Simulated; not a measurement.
The elements of this relaxed trial crystal are hidden behind letters.

```
lattice vectors (Å)
   3.0549    0.0000    0.0000
   0.0000    3.0549    0.0000
   0.0000    0.0000    3.9634
fractional positions
X 0.5000 0.5000 0.5000
Z 0.5000 0.5000 0.0000
```

Computed with DFT PBE, scalar-relativistic, plane waves, PAW. Settings of the last relaxation (2-atom cell): 420 eV, 14×14×12 k points, Gaussian smearing of 0.10 eV, no spin polarisation.

```
Space group                                 : P4/mmm (No. 123)
Conventional cell                           : a = 3.055 Å, c = 3.963 Å
Volume per atom                             : 18.49 Å³
Density                                     : 5.37 g/cm³
Formation energy                            : +0.31 eV/atom
Gap on the 14×14×12 mesh of the 2-atom cell : 0 eV (a metal)
```

Energies are uncorrected and count from the elements' standard states at the same level.

Task: X is a p-block element of period 5 and Z is an s-block element of period 1. Which elements are they?

Result: X = Sn, Z = H, so the formula is SnH. Density times volume gives a mean mass of 5.37 × 18.49/1.6605 = 59.8 u per atom, and this set has 59.9 u. Among the elements that the hints allow, noble gases aside, only these give it. Sn is surrounded by 2 H at 1.98 Å; H is surrounded by 2 Sn at 1.98 Å.

The cell is a metal run without spin; a magnetic state may lie lower. A structure relaxed within its symmetry needn't be a true minimum. Another cell of the same search, in P2/m, lies 172 meV/atom lower, so this cell isn't the stable form at this level.

Timing: 3 of the runs behind this (PBE cell relaxation; inputs of 2 to 8 atoms) took 7.9 s to 5.1 min of wall time each, on one thread of Intel Xeon Platinum 8259CL (Skylake/Cascade Lake). Launch command: `dft run input.yaml --threads 1 --pin off --max-ram 2560MiB --backend cpu --events-out ev --progress --plain --runs-dir out`. The hosts were shared, so the times are rough. The program was a development build.
